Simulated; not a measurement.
Ca started on a Hf site and Ca started on a Hf site, 5.81 Å apart on the ideal sites in cubic perovskite SrHfO3, 40 atoms, charge 0

All numbers come from an electronic-structure code (PAW, plane waves, no spin–orbit coupling) at the single k point (¼, ¼, ¼) without its symmetry partners. The atoms were relaxed with PBEsol in a fixed cell; other functionals are single points on those atoms unless said otherwise. The valence top and gap of the host come from its small cell on a dense mesh, with the band extrema sought between the mesh points, lined up by the mean potential, PBEsol gap 3.72 eV, r²SCAN gap 4.39 eV.

Cell: a = 8.211 Å, b = 8.211 Å, c = 8.211 Å, α = 90.00°, β = 90.00°, γ = 90.00°.

Nearest atoms after relaxation, from the placed atom (for vacancies from the middle of the vacant sites): O at 2.20 Å, O at 2.21 Å, O at 2.30 Å, O at 2.34 Å, O at 2.35 Å, O at 2.36 Å, Sr at 3.47 Å, Sr at 3.50 Å.

Chemical potentials μ are those of reference phases of the elements at zero temperature by the same functional (the usual solids, diamond for C, grey Sn, and the molecules H2, N2, O2, F2, Cl2, Br2 and S8).

| functional | E(defect) − E(host) − Σ nμ + q·E_VBM (eV) | monopole (eV) | alignment (eV) | formation energy at E_F = VBM (eV) | moment (μB) | wall time, shared host |
| --- | --- | --- | --- | --- | --- | --- |
| PBEsol | 13.06 | 0.00 | 0.00 | 13.06 | 2.0 (absolute 4.0) | 45 s on NVIDIA GB200 (relaxation) |
| r²SCAN | 14.55 | 0.00 | 0.00 | 14.55 | 2.0 (absolute 4.3) | 6.1 s on NVIDIA GB200 |

r²SCAN one-electron levels near the gap (the ten most localised at most), from the host's valence top:

| level (eV) | spin | filling | atoms sharing it | element of the atom with most weight |
| --- | --- | --- | --- | --- |
| -0.27 | up | 0.94 | 11.8 | O |
| -0.26 | down | 1.00 | 9.9 | O |
| -0.22 | up | 0.06 | 12.0 | spread |
| 0.27 | down | 0.00 | 5.6 | O |
| 0.47 | down | 0.00 | 7.1 | O |
| 0.81 | down | 0.00 | 5.2 | O |

PBEsol tends to spread a hole over several anions where a hybrid would trap it on one, and single points on PBEsol atoms lack that distortion.

All elements are taken at their own reference at once; growth conditions shift these energies, within the limits that competing phases set.

The ideal cubic host may itself distort, and that gain is in these energies.

One k point and a cell of this size can leave errors of several tenths of an eV in such numbers.
